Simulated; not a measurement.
CaBeGeH, a known structure type with other elements, at an estimated volume

```
Be H Ge Ca
1.0
     2.00637    3.47513    0.00000
    -2.00637    3.47513    0.00000
     0.00000    0.00000    4.63975
Be H Ge Ca
1 1 1 1
Direct
  0.66670 0.66660 0.56520
  0.66670 0.66660 0.92930
  0.33330 0.33340 0.42430
  0.00000 0.00000 0.00000
```

Method: PBE, no spin polarisation; PAW, plane waves to 420 eV, 10×10×7 Γ-centred mesh, fermi-dirac occupations (width 0.0415 eV), atoms fixed.

- Electronic structure: It is a metal, with about 2.3 states/eV a cell as the mean within 0.25 eV of the Fermi level, mostly Ge p (74 %).
- Formation energy: -0.24 eV an atom against the elements' usual phases (free molecules for gases, crystals otherwise, with no correction for O₂ or N₂), so it is bound against them; other compounds may still compete. Relaxing would lower it.
- Charges: Bader charges in e: Ca +1.37, Be +1.24, Ge -1.81, H -0.80. In the mean Ca gives up most and Ge takes most.
- Stress: The pressure is -4.0 GPa (compression positive), so with the atoms held at these fractions the cell would first shrink; the forces are large, so a full relaxation may end otherwise. The principal stresses -6.0, -3.0, -3.0 GPa differ, so its shape would change too.
- Forces: The largest is on H2: 1.01 eV/Å, components (0.00, 0.00, -1.01). It makes 0° with the line to a nearest neighbour, Be1 at 1.69 Å, pointing towards it.

Origin: a known structure type with other elements, at an estimated volume, so it need not be a known compound.

Cost: the run behind this (4 atoms in its input) needed 42 s on one thread (processor not recorded). The program was a development build.
